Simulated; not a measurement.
# CdSe2: what a guessed cell relaxes into

Where does this trial cell of CdSe2 go when cell and atoms are let free?

Program: an electronic-structure code. Level of theory: DFT PBE, scalar-relativistic, plane waves, PAW. These are calculated values, not measurements.

### 1 The starting structure

The structure is cubic, space group Fm-3m (No. 225). Conventional cell: a = 7.047 Å, b = 7.047 Å, c = 7.047 Å, α = 90.00°, β = 90.00°, γ = 90.00°. Cd (site symmetry m-3m) is surrounded by 8 Se at 3.05 Å. Se (site symmetry -43m) is surrounded by 4 Cd at 3.05 Å.

As a file:

```
Cd Se
1.0
     0.00000    3.52332    3.52332
     3.52332    0.00000    3.52332
     3.52332    3.52332    0.00000
Cd Se
1 2
Cartesian
  3.5233 3.5233 3.5233
  1.7617 1.7617 1.7617
  5.2850 5.2850 5.2850
```

Recipe of the guess: random cell by space group and Wyckoff sites (Fm-3m, No. 225). Its size is a rough estimate.

### 2 A first look at the guess

Input file input.yaml:

```yaml
crystal:
  lattice:
    - [0.0, 3.52332335, 3.52332335]
    - [3.52332335, 0.0, 3.52332335]
    - [3.52332335, 3.52332335, 0.0]
  atoms:
    - { symbol: Cd, position: [0.5, 0.5, 0.5] }
    - { symbol: Se, position: [0.25, 0.25, 0.25] }
    - { symbol: Se, position: [0.75, 0.75, 0.75] }
basis:
  ecutwfc: 420
kpoints:
  mp_grid: { grid: [4, 4, 4] }
hamiltonian:
  xc: pbe
scf:
  occupations: { method: gaussian, width: 0.1 }
  lower_state_search: "off"
output:
  forces: true
  stress: true
  eigenvalues: true
```

Started as:

```console
> dft run input.yaml --threads 1 --pin off --max-ram 2560MiB --backend cpu --events-out ev --progress --plain --runs-dir out
```

Log:

```text
Warning: RAYON_NUM_THREADS=1 ignored (pool sized by the plan → 1); use --threads N
Engine: dft, x86_64-unknown-linux-gnu
Pseudopotentials: kind: paw
Pseudopotential: Cd, paw, valence charge 20, recommended cutoff 420 eV (normal), Cd.paw
Pseudopotential: Se, paw, valence charge 16, recommended cutoff 420 eV (normal), Se.paw
Functional definition: PBE
  parameter kappa = 0.804
  parameter beta = 0.06672455060314922
  exchange = pbe_x(kappa = kappa, mu = beta*pi^2/3)
  correlation = pbe_c(beta = beta)
Crystal: 3 atoms, lattice volume = 87.476 Å³
Basis set: ecut = 420 eV, 1687 PW (Γ), exchange–correlation on 72×72×72 points (8 copies of the dense FFT grid, shifted against one another)
Bands: 32, of which v1, the nominal top of the filled ones, is band 26 counted from 1 (25 counted from 0)
Symmetry: 48 space group operations
Space group: Fm-3m (ITA 225), of the structure as read, at distance tolerance 4.4e-5 Å
k-points: 8 of 64
Non-local potential: Cd, projectors of the file, l = 0: 3, l = 1: 2, l = 2: 2, l = 3: 1
Non-local potential: Se, projectors of the file, l = 0: 2, l = 1: 2, l = 2: 3, l = 3: 1
PAW form: soft (Blöchl's): semilocal exchange-correlation on the pseudo side does not see the compensation charge
PAW one-centre angular grid: Cd, 590 points (default); XC on 64 Gauss nodes
PAW one-centre angular grid: Se, 590 points (default); XC on 64 Gauss nodes
Initial density: superposition of atomic densities (neutral atoms: chi_scale 0, normalization atom), corrected by the library's trained network
Initial wavefunctions: pseudopotential atomic-orbital guess
Functional: x = pbe(κ = 0.804, μ = 0.2195149727645171), c = pbe(β = 0.06672455060314922)
SCF iter   1: F=—  HF=-19192.156389 eV  |F-HF|=—  |Δ(HF+E_count)|=         —  Δρ=2.04e-3  dr2=6.46e-3  ethr=1.77e-3  ⟨swp⟩=5.5  Hψ=953  notcnv=0
preconditioner: auto → LDOS  [insulator: Δε(μ)=0.216 eV  Ē_g=10.957 eV  σ=0.100 eV  W_gap=0.82  n_scr=14 (ndim 8)  ℏωp=19.4 eV  f_vac=0.125  D(μ)=4.28/eV (n_scr^D=50)  ε∞_Penn≈4.2  β→1.0]
SCF iter   2: F=—  HF=-19192.156251 eV  |F-HF|=—  |Δ(HF+E_count)|=   1.38e-4  Δρ=8.91e-4  dr2=3.87e-4  ethr=1.24e-5  ⟨swp⟩=2.0  Hψ=421  notcnv=0  defer=5
SCF iter   3: F=—  HF=-19192.156338 eV  |F-HF|=—  |Δ(HF+E_count)|=   8.70e-5  Δρ=4.57e-4  dr2=1.26e-4  ethr=7.45e-7  ⟨swp⟩=2.0  Hψ=453  notcnv=0  defer=5
SCF iter   4: F=—  HF=-19192.156301 eV  |F-HF|=—  |Δ(HF+E_count)|=   3.77e-5  Δρ=1.37e-4  dr2=1.49e-5  ethr=2.42e-7  ⟨swp⟩=2.0  Hψ=406  notcnv=0  defer=5
SCF iter   5: F=—  HF=-19192.156241 eV  |F-HF|=—  |Δ(HF+E_count)|=   5.93e-5  Δρ=3.22e-5  dr2=9.02e-7  ethr=2.87e-8  ⟨swp⟩=2.0  Hψ=332  notcnv=0  defer=5
SCF iter   6: F=-19192.156241 eV  HF=-19192.156241 eV  |F-HF|=1.35e-8  |Δ(HF+E_count)|=   2.20e-7  Δρ=5.87e-6  dr2=1.70e-8  ethr=1.92e-10  ⟨swp⟩=8.0  Hψ=1182  notcnv=0
SCF 1 converged in 6 iterations: F = -19192.156241 eV  dr2 = 1.70e-8
SCF converged after 6 iterations
Free energy (F): -19192.156241 eV
Harris-Foulkes:  -19192.156241 eV  (|F-HF|=1.35e-8)
Internal energy: -19192.134952 eV  (E = F + TS)
E sigma→0 (E₀):  -19192.145596 eV
Entropy (-TS):   -0.021289 eV (-7.096 meV/atom)
Fermi energy:    6.818983 eV
--- Per-component energies (eV) ---
  E_band       = -1328.574061
  E_kinetic    = 733.915034
  E_local      = -8792.864964  (includes V_loc(G=0)·N_el)
  E_nonlocal   = -1155.584532
  E_hartree    = 4202.021197
  E_xc         = -380.456136
  E_vxc        = -411.607018  (∫ρ·V_xc dr)
  E_paw        = -7908.014856  (= ΣΔE_a)
  E_vpaw       = -106.465229  (= ΣTr[D̂ρ^β])
  E_aug_tail   = -0.001153  (compensation charges beyond the density's cutoff)
  E_ewald      = -5891.149542
  E_smearing   = -0.021289  (= −TS)
  E_closure    = 0.000000  (closes the sum)
  Σ components = -19192.156241   (vs F -19192.156241, Δ=0.00e0)
--- Forces (eV/Å), atoms counted from 1 ---
  atom   1  Cd     0.00000000    -0.00000000    -0.00000000
  atom   2  Se     0.00000000     0.00000000     0.00000000
  atom   3  Se     0.00000000    -0.00000000     0.00000000
  max |Σ_I F_I| component: 1.97e-17 eV/Å
--- Stress (GPa, compression-positive) ---
       -5.558960      -0.000000      -0.000000
       -0.000000      -5.558960       0.000000
       -0.000000       0.000000      -5.558960
  P = ⅓ Tr σ = -5.5590 GPa (-55.590 kbar)
--- Band table (eV; the first three rows and the last of 8) ---
  k-point 0: bands = ["-95.3215", "-56.3888", "-56.3888", "-56.3888", "-40.6480", "-40.6480", "-40.6480", "-40.6474", "-40.6474", "-40.6474", "-40.6474", "-40.6474", "-40.6450", "-40.6450", "-6.2052", "-4.3952", "-1.3672", "-1.3672", "-1.3672", "-1.1837", "-1.1837", "4.9799", "4.9799", "4.9799", "6.4031", "6.4031", "6.4031", "6.9790", "10.8176", "10.8176", "10.8176", "14.0271"]
  k-point 1: bands = ["-95.3215", "-56.3888", "-56.3888", "-56.3888", "-40.6479", "-40.6479", "-40.6479", "-40.6475", "-40.6475", "-40.6475", "-40.6470", "-40.6470", "-40.6454", "-40.6454", "-5.9457", "-4.7124", "-1.3390", "-1.3390", "-1.1843", "-1.1843", "-1.1719", "4.0404", "4.9049", "4.9049", "5.1548", "6.0112", "6.0112", "9.0153", "11.6937", "11.6937", "11.7136", "15.1155"]
  k-point 2: bands = ["-95.3215", "-56.3888", "-56.3888", "-56.3888", "-40.6477", "-40.6477", "-40.6477", "-40.6477", "-40.6477", "-40.6477", "-40.6462", "-40.6462", "-40.6462", "-40.6462", "-5.3959", "-5.2806", "-1.3169", "-1.3169", "-1.1777", "-1.1777", "-1.0599", "3.3804", "4.7701", "4.8815", "4.8815", "5.6170", "5.6170", "9.8575", "13.1172", "13.1172", "13.5762", "15.4624"]
  k-point 7: bands = ["-95.3215", "-56.3888", "-56.3888", "-56.3888", "-40.6479", "-40.6479", "-40.6477", "-40.6477", "-40.6475", "-40.6475", "-40.6469", "-40.6469", "-40.6455", "-40.6455", "-5.2823", "-5.2823", "-1.2524", "-1.2151", "-1.1807", "-1.1353", "-1.1353", "2.0940", "3.2443", "5.0677", "5.0677", "7.3713", "7.5143", "9.0596", "12.3009", "13.3763", "13.3763", "15.6642"]
```

Run time: 12 s. Hardware: 1 thread of Intel Xeon at 2.50GHz (Skylake/Cascade Lake), shared host; peak memory 0.36 GiB.

From the probe: pressure -5.6 GPa, largest force 0.00 eV/Å, gap on this mesh none (metal). A cheap, loose relaxation comes first.

### 3 Coarse relaxation

Changes to input.yaml since step 2:

```diff
@@ -22 +22,6 @@
   eigenvalues: true
+relax:
+  adjacent_minimum: "off"
+  f_tol: 0.04
+  max_steps: 70
+  cell: { stress_tol: 0.4 }
```

Started as:

```console
> dft run input.yaml --threads 1 --pin off --max-ram 2560MiB --backend cpu --events-out ev --progress --plain --runs-dir out
```

Log:

```text
Warning: RAYON_NUM_THREADS=1 ignored (pool sized by the plan → 1); use --threads N
[... 9 set-up lines as earlier in the session ...]
Crystal: 3 atoms, lattice volume = 87.476 Å³
Basis set: ecut = 420 eV, 1687 PW (Γ), exchange–correlation on 72×72×72 points (8 copies of the dense FFT grid, shifted against one another)
Bands: 32, of which v1, the nominal top of the filled ones, is band 26 counted from 1 (25 counted from 0)
[... 2 set-up lines as earlier in the session ...]
k-points: 8 of 64
[... 8 set-up lines as earlier in the session ...]
SCF iter   1: F=—  HF=-19192.156389 eV  |F-HF|=—  |Δ(HF+E_count)|=         —  Δρ=2.04e-3  dr2=6.46e-3  ethr=1.77e-3  ⟨swp⟩=5.5  Hψ=953  notcnv=0
preconditioner: auto → LDOS  [insulator: Δε(μ)=0.216 eV  Ē_g=10.957 eV  σ=0.100 eV  W_gap=0.82  n_scr=14 (ndim 8)  ℏωp=19.4 eV  f_vac=0.125  D(μ)=4.28/eV (n_scr^D=50)  ε∞_Penn≈4.2  β→1.0]
SCF iter   2: F=—  HF=-19192.156245 eV  |F-HF|=—  |Δ(HF+E_count)|=   1.44e-4  Δρ=8.91e-4  dr2=3.87e-4  ethr=1.24e-5  ⟨swp⟩=2.0  Hψ=421  notcnv=0  defer=5
SCF iter   3: F=—  HF=-19192.156336 eV  |F-HF|=—  |Δ(HF+E_count)|=   9.06e-5  Δρ=4.57e-4  dr2=1.26e-4  ethr=7.45e-7  ⟨swp⟩=2.0  Hψ=453  notcnv=0  defer=5
SCF iter   4: F=—  HF=-19192.156297 eV  |F-HF|=—  |Δ(HF+E_count)|=   3.86e-5  Δρ=1.37e-4  dr2=1.49e-5  ethr=2.42e-7  ⟨swp⟩=2.0  Hψ=406  notcnv=0  defer=5
SCF iter   5: F=—  HF=-19192.156241 eV  |F-HF|=—  |Δ(HF+E_count)|=   5.58e-5  Δρ=3.22e-5  dr2=9.01e-7  ethr=2.87e-8  ⟨swp⟩=2.0  Hψ=332  notcnv=0  defer=5
SCF iter   6: F=-19192.156241 eV  HF=-19192.156241 eV  |F-HF|=1.35e-8  |Δ(HF+E_count)|=   2.20e-7  Δρ=5.88e-6  dr2=1.70e-8  ethr=1.92e-10  ⟨swp⟩=7.8  Hψ=1182  notcnv=0
SCF 1 converged in 6 iterations: F = -19192.156241 eV  dr2 = 1.70e-8
relax step   1: F+E_penalty+E_count = -19192.15624099 eV  Δ(F+E_penalty+E_count) = +0.000e0 eV  max|allowed force component| = 4.240e-18 eV/Å  Δτ_max = 0.0000 Å  P = -5.559 GPa  Ω = 87.476 Å³  (6 SCF iters, dr2 threshold 1.00e-7 eV, accepted)
Crystal: 3 atoms, lattice volume = 75.296 Å³
Basis set: ecut = 420 eV, 1459 PW (Γ), exchange–correlation on 72×72×72 points (8 copies of the dense FFT grid, shifted against one another)
Initial density: handed on by an earlier stage of this run
Initial wavefunctions: those handed on with the density
iter 1 solved again at ethr=7.39e-5 eV; its pass at ethr=3.10e-3 eV (dr2=3.84e-2 eV) is discarded
SCF iter   1: F=—  HF=-19192.404305 eV  |F-HF|=—  |Δ(HF+E_count)|=         —  Δρ=4.90e-3  dr2=3.77e-2  ethr=7.39e-5  ⟨swp⟩=1.1  Hψ=1303  notcnv=0
preconditioner: auto → LDOS  [insulator: Δε(μ)=0.277 eV  Ē_g=11.684 eV  σ=0.100 eV  W_gap=0.85  n_scr=14 (ndim 8)  ℏωp=21.0 eV  f_vac=0.093  D(μ)=3.61/eV (n_scr^D=26)  ε∞_Penn≈4.2  β→1.0]
SCF iter   2: F=—  HF=-19192.391275 eV  |F-HF|=—  |Δ(HF+E_count)|=   1.30e-2  Δρ=2.53e-3  dr2=2.99e-3  ethr=7.25e-5  ⟨swp⟩=2.0  Hψ=384  notcnv=0
SCF iter   3: F=—  HF=-19192.391053 eV  |F-HF|=—  |Δ(HF+E_count)|=   2.21e-4  Δρ=1.38e-3  dr2=8.91e-4  ethr=5.75e-6  ⟨swp⟩=2.0  Hψ=506  notcnv=0
SCF iter   4: F=—  HF=-19192.390772 eV  |F-HF|=—  |Δ(HF+E_count)|=   2.81e-4  Δρ=3.90e-4  dr2=8.18e-5  ethr=1.71e-6  ⟨swp⟩=2.0  Hψ=407  notcnv=0
SCF iter   5: F=—  HF=-19192.390719 eV  |F-HF|=—  |Δ(HF+E_count)|=   5.34e-5  Δρ=6.41e-5  dr2=2.33e-6  ethr=1.57e-7  ⟨swp⟩=2.0  Hψ=433  notcnv=0
SCF iter   6: F=-19192.390718 eV  HF=-19192.390718 eV  |F-HF|=2.65e-8  |Δ(HF+E_count)|=   6.88e-7  Δρ=7.80e-6  dr2=2.67e-8  ethr=5.77e-10  ⟨swp⟩=6.8  Hψ=1175  notcnv=0
SCF 2 converged in 6 iterations: F = -19192.390718 eV  dr2 = 2.67e-8
relax step   2: F+E_penalty+E_count = -19192.39071810 eV  Δ(F+E_penalty+E_count) = -2.345e-1 eV  max|allowed force component| = 1.503e-17 eV/Å  Δτ_max = 0.0000 Å  P = +0.391 GPa  Ω = 75.296 Å³  energy of the carried Pulay correction = +1.880e-3 eV  (6 SCF iters, dr2 threshold 3.00e-7 eV, accepted)
Basis set: ecut = 420 eV, 1459 PW (Γ), exchange–correlation on 64×64×64 points (8 copies of the dense FFT grid, shifted against one another)
Initial wavefunctions: pseudopotential atomic-orbital guess (no wavefunctions were taken with the density)
iter 1 solved again at ethr=5.50e-8 eV; its pass at ethr=3.10e-3 eV (dr2=2.86e-5 eV) is discarded
SCF iter   1: F=—  HF=-19192.388864 eV  |F-HF|=—  |Δ(HF+E_count)|=         —  Δρ=2.40e-4  dr2=6.96e-6  ethr=5.50e-8  ⟨swp⟩=3.0  Hψ=1566  notcnv=0
preconditioner: auto → LDOS  [insulator: Δε(μ)=0.275 eV  Ē_g=11.587 eV  σ=0.100 eV  W_gap=0.86  n_scr=14 (ndim 8)  ℏωp=21.0 eV  f_vac=0.097  D(μ)=3.63/eV (n_scr^D=26)  ε∞_Penn≈4.3  β→1.0]
SCF iter   2: F=—  HF=-19192.388885 eV  |F-HF|=—  |Δ(HF+E_count)|=   2.07e-5  Δρ=1.15e-4  dr2=5.68e-6  ethr=1.34e-8  ⟨swp⟩=2.0  Hψ=463  notcnv=0
SCF iter   3: F=—  HF=-19192.388873 eV  |F-HF|=—  |Δ(HF+E_count)|=   1.18e-5  Δρ=2.27e-5  dr2=1.85e-7  ethr=1.09e-8  ⟨swp⟩=2.0  Hψ=458  notcnv=0
SCF iter   4: F=—  HF=-19192.388877 eV  |F-HF|=—  |Δ(HF+E_count)|=   4.43e-6  Δρ=3.30e-6  dr2=4.64e-9  ethr=3.56e-10  ⟨swp⟩=2.0  Hψ=463  notcnv=0
SCF iter   5: F=-19192.388877 eV  HF=-19192.388877 eV  |F-HF|=8.55e-10  |Δ(HF+E_count)|=  8.62e-10  Δρ=7.12e-7  dr2=4.62e-10  ethr=3.69e-12  ⟨swp⟩=4.0  Hψ=882  notcnv=0
SCF 3 converged in 5 iterations: F = -19192.388877 eV  dr2 = 4.62e-10
relax step   3: F+E_penalty+E_count = -19192.38887726 eV  Δ(F+E_penalty+E_count) = +1.841e-3 eV  max|allowed force component| = 1.812e-17 eV/Å  Δτ_max = 0.0000 Å  P = +0.386 GPa  Ω = 75.296 Å³  stress off target by 3.86e-1 GPa  SCF on the basis re-selected at this cell (its energy is not comparable with the rows above)  (5 SCF iters)
basis re-selected at this cell: Δ(F+E_penalty+E_count) = +1.841e-3 eV, ΔP = -0.006 GPa vs the last step (what re-selecting the basis moved, of the pressure what is left beyond the Pulay correction that the steps carried, after the strain that the cell walked since its last selection, with what the two solves' SCF thresholds leave and, on support functions, any second-order correction that the steps lacked; it is no measure of the basis error at this ecutwfc). The dense FFT grid was sized anew with the basis: this SCF ran on 32×32×32 points, the steps before it on 36×36×36, so part of this shift can come from that change (see relax.cell in the input reference). This SCF's stress stands 3.86e-1 GPa from its target on what of the cell is left free (relax.cell.stress_tol is 4.00e-1 GPa) and its largest allowed force component is 1.81e-17 eV/Å (relax.f_tol is 4.00e-2 eV/Å): within both
SCF converged after 5 iterations
Free energy (F): -19192.388877 eV
Harris-Foulkes:  -19192.388877 eV  (|F-HF|=8.55e-10)
Internal energy: -19192.370709 eV  (E = F + TS)
E sigma→0 (E₀):  -19192.379793 eV
Entropy (-TS):   -0.018169 eV (-6.056 meV/atom)
Fermi energy:    9.033364 eV
--- Per-component energies (eV) ---
  E_band       = -1229.602703
  E_kinetic    = 738.551658
  E_local      = -8290.986156  (includes V_loc(G=0)·N_el)
  E_nonlocal   = -1156.000388
  E_hartree    = 3999.505438
  E_xc         = -383.232429
  E_vxc        = -415.391519  (∫ρ·V_xc dr)
  E_paw        = -7907.146350  (= ΣΔE_a)
  E_vpaw       = -104.785901  (= ΣTr[D̂ρ^β])
  E_aug_tail   = -0.001203  (compensation charges beyond the density's cutoff)
  E_ewald      = -6193.061279
  E_smearing   = -0.018169  (= −TS)
  E_closure    = -0.000000  (closes the sum)
  Σ components = -19192.388877   (vs F -19192.388877, Δ=0.00e0)
--- Forces (eV/Å), atoms counted from 1 ---
  atom   1  Cd     0.00000000    -0.00000000    -0.00000000
  atom   2  Se    -0.00000000    -0.00000000    -0.00000000
  atom   3  Se     0.00000000     0.00000000    -0.00000000
  max |Σ_I F_I| component: 6.94e-18 eV/Å
--- Stress (GPa, compression-positive) ---
        0.385521      -0.000000      -0.000000
       -0.000000       0.385521      -0.000000
       -0.000000      -0.000000       0.385521
  P = ⅓ Tr σ = 0.3855 GPa (3.855 kbar)
--- Band table (eV; the first three rows and the last of 8) ---
  k-point 0: bands = ["-93.3298", "-54.3996", "-54.3996", "-54.3996", "-38.6707", "-38.6707", "-38.6707", "-38.6701", "-38.6701", "-38.6693", "-38.6693", "-38.6693", "-38.6654", "-38.6654", "-4.8682", "-2.2756", "0.4427", "0.4427", "0.4427", "0.7587", "0.7587", "6.8571", "6.8571", "6.8571", "8.4504", "8.4504", "8.4504", "9.7548", "12.7210", "12.7210", "12.7210", "16.0771"]
  k-point 1: bands = ["-93.3298", "-54.3996", "-54.3996", "-54.3996", "-38.6705", "-38.6705", "-38.6705", "-38.6695", "-38.6695", "-38.6695", "-38.6694", "-38.6694", "-38.6661", "-38.6661", "-4.5177", "-2.7829", "0.4934", "0.4934", "0.7567", "0.7567", "0.8032", "5.7387", "6.6825", "6.6825", "7.1513", "7.9825", "7.9825", "11.7237", "13.7722", "13.7722", "14.0722", "17.4271"]
  k-point 2: bands = ["-93.3298", "-54.3997", "-54.3996", "-54.3996", "-38.6700", "-38.6700", "-38.6700", "-38.6700", "-38.6700", "-38.6699", "-38.6678", "-38.6678", "-38.6678", "-38.6678", "-3.7756", "-3.5817", "0.5328", "0.5328", "0.7693", "0.7693", "0.9516", "5.1370", "6.5222", "6.5474", "6.5474", "7.5541", "7.5541", "12.7128", "15.5693", "15.5693", "15.9428", "18.1416"]
  k-point 7: bands = ["-93.3298", "-54.3996", "-54.3996", "-54.3996", "-38.6704", "-38.6703", "-38.6700", "-38.6700", "-38.6696", "-38.6696", "-38.6691", "-38.6691", "-38.6664", "-38.6664", "-3.5815", "-3.5815", "0.6515", "0.6886", "0.7580", "0.8368", "0.8368", "3.3812", "4.6162", "6.8859", "6.8859", "9.6966", "9.9460", "11.5339", "14.2047", "16.0866", "16.0866", "18.5989"]
--- Relaxed structure (2 steps of the walk, 2 accepted, 1 SCFs on fresh bases) ---
  F+E_penalty+E_count = -19192.38887726 eV   max|allowed force component| = 1.812e-17 eV/Å   (the final SCF, on the basis selected at the relaxed cell)
  cell:  # Å, volume = 75.2959 Å³
    - [-4.585834829606031e-34, 3.3515613366875003, 3.3515613366875003]
    - [3.3515613366875003, -1.0190744065791178e-33, 3.3515613366875003]
    - [3.3515613366875003, 3.3515613366875003, -2.5476860164477946e-34]
  atoms:
    - { symbol: Cd, position: [0.49999999999999994, 0.49999999999999994, 0.49999999999999994] }
    - { symbol: Se, position: [0.24999999999999997, 0.24999999999999997, 0.24999999999999997] }
    - { symbol: Se, position: [0.7499999999999999, 0.7499999999999999, 0.7499999999999999] }
```

Run time: 24 s. Hardware: 1 thread of Intel Xeon at 2.50GHz (Skylake/Cascade Lake), shared host; peak memory 0.37 GiB.

Step by step:

```csv
step,E - E(step 1) (eV/cell),largest force component (eV/Å),pressure (GPa),volume (Å³)
1,0.0000,0.0000,-5.56,87.48
2,-0.2345,0.0000,0.39,75.30
3,-0.2326,0.0000,0.39,75.30
```

Step 1 is the start. Step 3 repeats the geometry before it on a plane-wave basis chosen anew for that cell, so its energy need not be comparable with the rows above.

Lengths and angles in the start's conventional setting:

|  | before | after | change |
| --- | --- | --- | --- |
| a (Å) | 7.047 | 6.703 | -4.9 % |
| b (Å) | 7.047 | 6.703 | -4.9 % |
| c (Å) | 7.047 | 6.703 | -4.9 % |
| volume (Å³/atom) | 29.16 | 25.10 | -13.9 % |
| shortest distance (Å) | 3.051 | 2.903 | -4.9 % |
| space group (0.01 Å) | Fm-3m | Fm-3m | same |

The run keeps the 48 symmetry operations of the start, so it could not have lowered the symmetry.

(Continued in part 2 of 2.)
